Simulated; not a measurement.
An input:

```yaml
crystal:
  lattice:
    - [2.4896029648, 0.0, 0.0]
    - [-1.2448014824, 2.1560594128, 0.0]
    - [0.0, 0.0, 9.1850930736]
  atoms:
    - { symbol: P, position: [0.0, 1.0, 1.0] }
    - { symbol: P, position: [0.0, 1.0, 0.5] }
    - { symbol: P, position: [0.3333333333, 0.6666666667, 0.25] }
    - { symbol: P, position: [0.6666666667, 0.3333333333, 0.75] }
hamiltonian:
  xc: lda
  pseudopotentials:
    kind: paw
    paw:
      P: "pseudopotentials/P.paw"
basis:
  ecutwfc: 420
  fft_grid_basis: typed
kpoints:
  mp_grid: { grid: [18, 18, 5], shift: [0, 0, 0] }
magnetization:
  spin_polarized: false
scf:
  occupations: { method: fermi_dirac, width: 0.1 }
output:
  stress: true
```

and its output:

```
Warning: the record states the generating functional pbe (its physics header spells it `PBE`), which answers neither for hamiltonian.xc's functional nor for the lda family's — results may be inconsistent (PPs are generated against a specific XC)
Engine: dft, aarch64-unknown-linux-gnu
Pseudopotentials: kind: paw
Pseudopotential: P, paw, valence charge 5, recommended cutoff 420 eV (normal) 
Functional definition: SPW92
  exchange = slater_x
  correlation = pw_c
Crystal: 4 atoms, lattice volume = 49.303 Å³
Basis set: ecut = 420 eV, 925 PW (Γ)
Bands: 14, of which v1, the nominal top of the filled ones, is band 10 counted from 1 (9 counted from 0)
Symmetry: 24 space group operations
Space group: P63/mmc (ITA 194), of the structure as read, at distance tolerance 3.7e-5 Å
k-points: 111 of 1620
Non-local potential: P, projectors of the file, l = 0: 2, l = 1: 2, l = 2: 2
PAW form: soft (Blöchl's): semilocal exchange-correlation on the pseudo side does not see the compensation charge
PAW frozen core: P, regenerated for the run's functional, and the local potential with it (the file was generated under x = pbe(κ = 0.804, μ = 0.2195149727645171), c = pbe(β = 0.06672455060314922))
PAW one-centre angular grid: P, 110 points (default); XC on 64 Gauss nodes
Initial density: superposition of atomic densities (neutral atoms: chi_scale 0, normalization atom), corrected by the library's trained network
Initial wavefunctions: pseudopotential atomic-orbital guess
Functional: x = slater, c = lda
SCF iter   1: F=—  HF=-2900.848959 eV  |F-HF|=—  |Δ(HF+E_count)|=         —  Δρ=5.83e-3  dr2=9.82e-3  ethr=1.77e-3  ⟨swp⟩=6.5  Hψ=21838  notcnv=0  defer=3
automatic band count: the SCF goes on with 18 bands, as 14 were too few: the levels above may hold too much charge
SCF iter   2: F=—  HF=-2900.846095 eV  |F-HF|=—  |Δ(HF+E_count)|=   2.86e-3  Δρ=3.25e-3  dr2=3.25e-3  ethr=4.91e-5  ⟨swp⟩=1.2  Hψ=2965  notcnv=0  defer=2
SCF iter   3: F=—  HF=-2900.844930 eV  |F-HF|=—  |Δ(HF+E_count)|=   1.17e-3  Δρ=2.27e-4  dr2=2.01e-5  ethr=1.62e-5  ⟨swp⟩=2.7  Hψ=3056  notcnv=0  defer=2
SCF iter   4: F=—  HF=-2900.844918 eV  |F-HF|=—  |Δ(HF+E_count)|=   1.23e-5  Δρ=3.86e-5  dr2=3.48e-7  ethr=1.00e-7  ⟨swp⟩=2.3  Hψ=3006  notcnv=0  defer=2
iter 5 did not close the SCF: its close was put off for the readings that it lacked (scf_convergence_deferred on its scf_iter line)
SCF iter   5: F=-2900.844918 eV  HF=-2900.844918 eV  |F-HF|=6.61e-9  |Δ(HF+E_count)|=   4.04e-7  Δρ=6.50e-6  dr2=1.21e-8  ethr=1.74e-9  ⟨swp⟩=1.3  Hψ=2196  notcnv=0  defer=2
SCF iter   6: F=-2900.844918 eV  HF=-2900.844918 eV  |F-HF|=1.47e-10  |Δ(HF+E_count)|=   5.21e-9  Δρ=7.46e-7  dr2=2.48e-10  ethr=6.05e-11  ⟨swp⟩=1.0  Hψ=5447  notcnv=0
SCF 1 converged in 6 iterations: F = -2900.844918 eV  dr2 = 2.48e-10
SCF converged after 6 iterations
Free energy (F): -2900.844918 eV
Harris-Foulkes:  -2900.844918 eV  (|F-HF|=1.47e-10)
Internal energy: -2900.783514 eV  (E = F + TS)
E sigma→0 (E₀):  -2900.814216 eV
Entropy (-TS):   -0.061403 eV (-15.351 meV/atom)
Fermi energy:    13.684474 eV
--- Per-component energies (eV) ---
  E_band       = 131.560465
  E_kinetic    = 297.100500
  E_local      = -37.724347  (includes V_loc(G=0)·N_el)
  E_nonlocal   = 140.173521
  E_hartree    = 8.949056
  E_xc         = -251.762528
  E_vxc        = -252.840123  (∫ρ·V_xc dr)
  E_paw        = -2159.890535  (= ΣΔE_a)
  E_vpaw       = -33.047193  (= ΣTr[D̂ρ^β])
  E_aug_tail   = 0.000015  (compensation charges beyond the density's cutoff)
  E_ewald      = -898.098602
  E_core_change = 0.469406  (= ΣΔE_core)
  E_smearing   = -0.061403  (= −TS)
  E_closure    = 0.000000  (closes the sum)
  Σ components = -2900.844918   (vs F -2900.844918, Δ=0.00e0)
--- Stress (GPa, compression-positive) ---
       17.885310       0.000000       0.000000
       -0.000000      17.885310       0.000000
        0.000000       0.000000      14.231863
  P = ⅓ Tr σ = 16.6675 GPa (166.675 kbar)
```

The run behind this (4 atoms in its input) took 3.2 s on 2 threads (processor not recorded). The program was a development build.
